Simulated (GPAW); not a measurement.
The system is InPd.

```xyz
2
Lattice="0.0000 2.7461 2.7461 2.7461 0.0000 2.7461 2.7461 2.7461 0.0000" Properties=species:S:1:pos:R:3 pbc="T T T"
In    0.0000    0.0000    0.0000
Pd    2.7461    2.7461    2.7461
```

The cell was built by a generator and needn't be a form met in nature.

- Program: GPAW 26.7.0
- Task: relaxation of cell and atoms
- Functional: LDA
- Potentials or basis: the program's PAW data sets (release 1.2.1) made for this functional
- Cutoff: 600 eV
- Basis: pw
- k mesh: 8 × 8 × 8
- Occupations: fermi-dirac, width 0.05 eV
- Spin: no spin polarisation

At the start: pressure -8.5 GPa; volume 20.71 Å³/atom.

**Question.** Where does the relaxation end?

**Answer.** Over 4 steps the energy falls by 53.3 meV/atom and the volume is 18.90 Å³/atom (-8.8 %); space group Fm-3m (No. 225, to 0.05 Å).

The path:
| step | energy change (eV) | largest force (eV/Å) | pressure (GPa) | volume (Å³) |
| --- | --- | --- | --- | --- |
| 1 | 0.0000 | 0.0000 | -8.46 | 41.42 |
| 2 | -0.0456 | 0.0000 | -6.73 | 40.46 |
| 3 | -0.1046 | 0.0000 | 1.45 | 37.28 |
| 4 | -0.1067 | 0.0000 | -0.16 | 37.79 |

Final structure:
```yaml
crystal:
  lattice:
    - [0.00000, 2.66351, 2.66351]
    - [2.66351, 0.00000, 2.66351]
    - [2.66351, 2.66351, 0.00000]
  atoms:
    - { symbol: In, position: [0.00000, 0.00000, 0.00000] }
    - { symbol: Pd, position: [0.50000, 0.50000, 0.50000] }
```

Caveat: the real-space grid changes only in steps as the cell moves.

The LDA cell relaxation behind this (2 atoms in its input) took 93 s (wall time) on one thread of Intel Xeon Platinum 8259CL (Skylake/Cascade Lake). The host was shared, so the time is rough.
